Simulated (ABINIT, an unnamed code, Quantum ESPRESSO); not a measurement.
PtS: 3 runs at one level of theory

```
CELL_PARAMETERS angstrom
0.00000 2.89541 2.89541
2.89541 0.00000 2.89541
2.89541 2.89541 0.00000
ATOMIC_POSITIONS crystal
Pt 0.00000 0.00000 0.00000
S 0.25000 0.25000 0.25000
```

The cell comes from a database or a generator and needn't be the stable form of this composition.

Alike in all runs: task single point; functional PBE; k mesh 8 × 8 × 8; occupations fermi-dirac, width 0.05 eV; no spin polarisation; no spin-orbit coupling. A missing gap at this level doesn't show that the real crystal is a metal. Pressure is positive in compression and, in plane waves, holds the error of the finite cutoff, which the unnamed code's Pulay term estimates and takes out.

| program and potentials | plane-wave cutoff (eV) | notes | band gap (eV) | pressure (GPa) |
| --- | --- | --- | --- | --- |
| ABINIT, JTH PAW PBE v2.0 | 544 | 8 valence electrons an atom on average | no gap | -13.56 |
| unnamed code, unnamed-code PAW (earlier soft set) | 420 | 12 valence electrons an atom on average; Pulay term of +0.03 GPa included | no gap | -13.62 |
| Quantum ESPRESSO, SSSP 1.3 efficiency PBE | 748 | 11 valence electrons an atom on average | no gap | -13.75 |

None finds a gap. The pressure spans -13.75 (Quantum ESPRESSO, SSSP 1.3 efficiency PBE) to -13.56 GPa (ABINIT, JTH PAW PBE v2.0). The cell lies far from this level's equilibrium.

The functional is the same throughout but for its coding, so the spread measures potentials, basis and numerics; runs on potential files found faulty are left out.

Wall times with 2 atoms in the input: PBE single point in the unnamed code, 2.3 s on one thread of Intel Xeon at 2.3 GHz. Time covers all that its run computed. The hosts were shared, and the unnamed code was a development build. Quantum ESPRESSO was version 7.5.
